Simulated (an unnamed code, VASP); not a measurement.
BeS: VASP beside the unnamed code

POSCAR

```
BeS
1.0
    0.0304288279      2.4343062304      2.4343062304
    2.4343062304      0.0304288279      2.4343062304
    2.4647350582      2.4647350582     -0.0000000001
Be S
1 1
Direct
    0.0012198317      0.0012198317     -0.0012198317
    0.2487801683      0.2487801683      0.2512198317
```

The input INCAR.step1:

```
PREC = Accurate
ENCUT = 520
ISMEAR = 0
SIGMA = 0.01
LREAL = False
LASPH = True
NELM = 60
NBANDS = 11
GGA = PE
ALGO = Normal
EDIFF = 1E-4
LWAVE = True
LCHARG = False
```

Contents of INCAR.step2:

```
PREC = Accurate
ENCUT = 520
EDIFF = 1E-6
ISMEAR = 0
SIGMA = 0.01
LREAL = False
LASPH = True
NELM = 60
ALGO = Normal
ISIF = 2
LWAVE = False
LCHARG = False
METAGGA = R2SCAN
LMIXTAU = True
NBANDS = 11
ISTART = 1
```

File KPOINTS:

```
regular mesh
0
Gamma
  10 10 10
```

Input for the unnamed code:

```yaml
crystal:
  lattice:
    - [0.0304288279, 2.4343062304, 2.4343062304]
    - [2.4343062304, 0.0304288279, 2.4343062304]
    - [2.4647350582, 2.4647350582, -1.0e-10]
  atoms:
    - { symbol: Be, position: [0.0012198317, 0.0012198317, -0.0012198317] }
    - { symbol: S, position: [0.2487801683, 0.2487801683, 0.2512198317] }
kpoints:
  mp_grid: { grid: [10, 10, 10] }
  band_path:
    path:
      - [0.0, 0.0, 0.0]
      - [-0.5, -0.5, 0.0]
      - [-0.375, -0.375, 0.25]
      - [-0.375, 0.0, 0.375]
      - [0.0, 0.0, 0.5]
      - [-0.5, -0.25, 0.25]
      - [-0.0375, 0.0, 0.0375]
    npoints: 1
hamiltonian:
  xc: r2scan
scf:
  occupations: { method: fixed }
  n_extra_bands: 4
output:
  forces: true
  stress: true
  eigenvalues: true
```

Change from the starting cell: shear_xy strain +2.5%.

Alike in both runs: task single point; functional r2SCAN; k mesh 10 × 10 × 10; no spin polarisation.

|  | VASP | unnamed code |
| --- | --- | --- |
| version | VASP 6.6.1 | unnamed code |
| potentials or method | VASP PAW PBE potentials, release 64 (Be, S) | plane waves, PAW |
| plane-wave cutoff (eV) | 520 | 500 |
| occupations | gaussian, width 0.01 eV | fixed |
| valence electrons in the cell | 8 | 8 |

|  | VASP | unnamed code | unnamed code less VASP |
| --- | --- | --- | --- |
| gap on the k mesh at the Fermi level (eV) | 3.48 | 3.47 | -0.009 |
| pressure (GPa) | 0.3 | 0.0 | -0.27 |
| largest component of the traceless stress (GPa) | 2.17 | 2.19 | +0.014 |

Caveats: the PAW data sets were made with another functional, which shifts forces and pressure a little (VASP). A k mesh can miss the band edges.

Cost of the runs:

- unnamed code: 4.6 s of wall time on 2 threads of an AMD EPYC 7B13 (Zen 3), started by `dft run input.yaml --threads 2 --pin off --max-ram 2211MiB --backend cpu --events-out ev --progress --plain --runs-dir out`.

Each time is that of a single run on a host shared with other jobs, which can slow it. A run may also have computed things that aren't shown. The unnamed code was a development build.
